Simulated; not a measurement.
Trial structure of Si2Sn, not yet relaxed:

```yaml
crystal:
  lattice:
    - [3.80572, 0.00000, 0.00000]
    - [-1.90286, 3.29585, 0.00000]
    - [0.00000, 0.00000, 9.32206]
  atoms:
    - { symbol: Si, position: [0.00000, 0.00000, 0.37500] }
    - { symbol: Si, position: [0.33333, 0.66667, 0.04167] }
    - { symbol: Si, position: [0.00000, 0.00000, 0.62500] }
    - { symbol: Si, position: [0.66667, 0.33333, 0.95833] }
    - { symbol: Sn, position: [0.66667, 0.33333, 0.70833] }
    - { symbol: Sn, position: [0.33333, 0.66667, 0.29167] }
```

Level of theory: DFT PBE, scalar-relativistic, plane waves, PAW. Cutoff 420 eV; k points 6×6×2 on the computed 6-atom cell (Γ-centred); Gaussian smearing, width 0.10 eV; no spin polarisation.

Formation energies are uncorrected and refer to the elements' standard structures at the same level. The references include grey tin.

Q: What does a single point on this coarse mesh give?

A: The pressure is 31.5 GPa (the mean over three directions, positive in compression), the largest force is 2.77 eV/Å, and the energy is +0.68 eV/atom against the elements. The shortest distance is 2.33 Å.

Q: Is it a good guess?

A: A rough one: relaxing gains about 0.52 eV/atom (the start's value is from the coarse mesh, so the gain is rough) in 10 ionic steps and ends at +0.16 eV/atom on the finer mesh. The symmetry stays P-3m1 (No. 164). The volume per atom grows by 29.9 %, from 19.5 to 25.3 Å³. The shortest distance goes from 2.33 Å (Si–Sn and Si–Si) to 2.35 Å (Si–Si). Conventional cell: a = 4.147 Å, c = 10.199 Å. Si on its first site is surrounded by 1 Si at 2.35 Å and 3 Sn at 2.57 Å; Si on its second site is surrounded by 3 Si at 2.49 Å and 1 Sn at 2.63 Å; around Sn lie 4 Si at 2.57–2.63 Å.

The last run used a 12×12×4 mesh (in the run's order of axes) for its 6-atom cell and Gaussian smearing of 0.10 eV. The relaxation can't lower the symmetry of the start, and the grade says only how near the guess is to its own end. A structure relaxed within its symmetry needn't be a true minimum. Another cell of Si2Sn relaxed alike, in P-3m1, lies 27 meV/atom lower, so this cell isn't the stable form at this level.

Wall times with 6 atoms in the input, where recorded: PBE single point, 3.9 s; PBE cell relaxation (3 runs), 28 s to 1.8 min each. They ran on one thread of Arm Neoverse V1. Launch command: `dft run input.yaml --threads 1 --pin off --max-ram 2560MiB --backend cpu --events-out ev --progress --plain --runs-dir out`. The times give a sense of scale, and aren't a controlled comparison. The hosts were shared, and the program was a development build.
